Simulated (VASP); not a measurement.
Hg2SeO:

```
O Se Hg
1.0
     1.90278    1.09857    6.46059
    -1.90278    1.09857    6.46059
     0.00000   -2.19715    6.46059
O Se Hg
1 1 2
Direct
  0.99625 0.99625 0.99625
  0.50745 0.50745 0.50745
  0.63890 0.63890 0.63890
  0.10740 0.10740 0.10740
```

The cell was built by a generator and needn't be a form met in nature.

The cell isn't the ideal one: hydrostatic strain -4.2%.

Base run:

| Property | Result |
| --- | --- |
| Program | VASP 6.6.1 |
| Functional | PBE |
| Potentials or basis | VASP PAW PBE potentials, release 64 (O, Se, Hg) |
| Cutoff | 520 eV |
| k mesh | 8 × 8 × 8 |
| Occupations | fermi-dirac, width 0.02 eV |
| Spin | no spin polarisation |

Its results: band gap on the k mesh none (metal or under the smearing width); pressure 14.5 GPa; largest force 0.173 eV/Å.

Question: The run is repeated on the same cell with these changes: functional from PBE to r2SCAN; further incar settings from ALGO = Fast; EDIFF = 1e-06; NBANDS = 26 to ALGO = Normal; EDIFF = 1e-06; NBANDS = 26. What comes out?

Answer: Band gap on the k mesh none (metal or under the smearing width); pressure 12.0 GPa; largest force 0.097 eV/Å.

Caveats: the PAW data sets were made with another functional, which shifts forces and pressure a little (some runs).

Wall-clock times with 4 atoms in the input: PBE single point, 6.8 min; r2SCAN single point, 24 min. They ran on one MPI rank of Intel Xeon Platinum 8259CL (Skylake/Cascade Lake). Launch command: `mpirun -np 1 vasp_std > vasp.out`. Each time covers all that its run computed. The hosts were shared, so the times are rough.
